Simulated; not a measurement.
## S started on a Mg site in rocksalt MgS, 64 atoms, charge +2

All numbers come from an electronic-structure code (PAW, plane waves, no spin–orbit coupling) at the single k point (¼, ¼, ¼) without its symmetry partners. The atoms were relaxed with PBEsol in a fixed cell; other functionals are single points on those atoms unless said otherwise. The valence top and gap of the host come from its small cell on a dense mesh, with the band extrema sought between the mesh points, lined up by the mean potential, PBEsol gap 2.73 eV, HSE06 gap 3.83 eV. The charge correction uses an assumed dielectric constant of 10.

Cell: a = 10.364 Å, b = 10.364 Å, c = 10.364 Å, α = 90.00°, β = 90.00°, γ = 90.00°.

Nearest atoms after relaxation, from the placed atom (for vacancies from the middle of the vacant sites): S at 2.25 Å, S at 2.27 Å, S at 2.27 Å, S at 2.56 Å, S at 2.56 Å, S at 2.58 Å, Mg at 3.59 Å, Mg at 3.59 Å.

Chemical potentials μ are those of reference phases of the elements at zero temperature by the same functional (the usual solids, diamond for C, grey Sn, and the molecules H2, N2, O2, F2, Cl2, Br2 and S8).

| functional | E(defect) − E(host) − Σ nμ + q·E_VBM (eV) | monopole (eV) | alignment (eV) | formation energy at E_F = VBM (eV) | moment (μB) | wall time, shared host |
| --- | --- | --- | --- | --- | --- | --- |
| PBEsol | 3.25 | 0.79 | 0.03 | 4.07 | 0 (no spin) | 8 s on NVIDIA GB200 (relaxation) |

Question: Estimate the formation energy and moment that HSE06 gives on these atoms.

Answer: 4.15 eV at E_F = VBM (3.31 eV before the monopole term 0.79 eV and the alignment 0.05 eV), moment 0 (no spin).

Question: How does the monopole term follow by hand for this cubic cell?

Answer: q²·α·e²/(4πε₀)/(2εL) with the Madelung constant α = 2.837 and e²/4πε₀ = 14.40 eV·Å: 4 × 2.837 × 14.40 / (2 × 10 × 10.364) = 0.79 eV.

HSE06 one-electron levels near the gap (the ten most localised at most), from the host's valence top, not corrected for the charge's images:

```tsv
level (eV)	spin	filling	atoms sharing it	element of the atom with most weight
-0.15	both	2.00	37.0	spread
-0.15	both	2.00	37.1	spread
2.57	both	0.00	7.3	S
2.75	both	0.00	5.5	S
2.77	both	0.00	6.4	S
```

All elements are taken at their own reference at once; growth conditions shift these energies, within the limits that competing phases set.

One k point and a cell of this size can leave errors of several tenths of an eV in such numbers.
